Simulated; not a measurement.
Method: DFT PBE, scalar-relativistic, plane waves, PAW. All cells share a 420 eV cutoff and Γ-centred k meshes spaced at most about 0.3 Å⁻¹ (about 0.25 or finer for metals, 2π included). No spin polarisation.

Temperature and zero-point effects are left out.

Compare these two cells of Hf3SnSe8, each relaxed at this level.

A.

Space group C2/m (No. 12). a = 14.298 Å, b = 7.629 Å, c = 6.587 Å, α = 90.00°, β = 90.03°, γ = 90.00°
| atom | site | symmetry | x | y | z |
| --- | --- | --- | --- | --- | --- |
| Hf | 4g | 2 | 0.0000 | 0.2532 | 0.0000 |
| Hf | 2d | 2/m | 0.0000 | 0.5000 | 0.5000 |
| Sn | 2c | 2/m | 0.0000 | 0.0000 | 0.5000 |
| Se | 4i | m | 0.8897 | 0.0000 | 0.1597 |
| Se | 4i | m | 0.8897 | 0.5000 | 0.1675 |
| Se | 8j | 1 | 0.8890 | 0.2559 | 0.6701 |

B.

Space group P-3m1 (No. 164). a = 7.620 Å, b = 7.620 Å, c = 7.148 Å, α = 90.00°, β = 90.00°, γ = 120.00°
```csv
atom,site,symmetry,x,y,z
Hf,3e,.2/m.,0.5000,0.0000,0.0000
Sn,1a,-3m.,0.0000,0.0000,0.0000
Se,2d,3m.,0.6667,0.3333,0.2192
Se,6i,.m.,0.6590,0.8295,0.2221
```

**Question.** Which arrangement of the elements on these sites is preferred, and by what margin?

**Answer.** They are level within the accuracy (under 1 meV/atom apart). The two share one framework of sites and differ in which element sits where. A has Hf and Sn ordered on cadmium iodide sites, space group C2/m (No. 12), 29.9 Å³/atom and no gap on its mesh; B has Hf and Sn ordered on cadmium iodide sites, space group P-3m1 (No. 164), 30.0 Å³/atom and no gap. Counting Se atoms around Hf and Sn (those within 1.25 times the shortest such distance or 1.15 times the sum of covalent radii, 1.27 where that leaves under three), A and B both have Hf 6, Sn 6. In A, Hf on a site of symmetry 2 is surrounded by 6 Se at 2.69–2.71 Å; around Sn lie 6 Se at 2.74–2.75 Å; Se on a site of symmetry m has 2 Hf at 2.71 Å and 1 Sn at 2.74 Å; 3 more sites not described. In B, around Hf lie 6 Se at 2.69–2.70 Å; Sn is surrounded by 6 Se at 2.75 Å; around Se on a site of symmetry 3m lie 3 Hf at 2.70 Å; 1 more site not described. Both come from invented guesses. Shaken at random and relaxed again, A came back. The lowest form computed isn't among them: it has Hf and Sn ordered on cadmium iodide sites, space group P-3m1 (No. 164), 29.3 Å³/atom and lies 36 meV/atom below the best shown.

The k mesh leaves some 4 meV/atom of noise in the energy of each metallic cell. No dispersion correction is applied, so the spacing and binding between layers, chains or molecules are poorly described (C2/m, P-3m1), and this can change margins and order among such cells. These runs have no spin–orbit coupling, which can matter for Hf. The zero gap of C2/m, P-3m1 may come from the functional, which often closes small gaps. Cells without such a test can be saddle points.
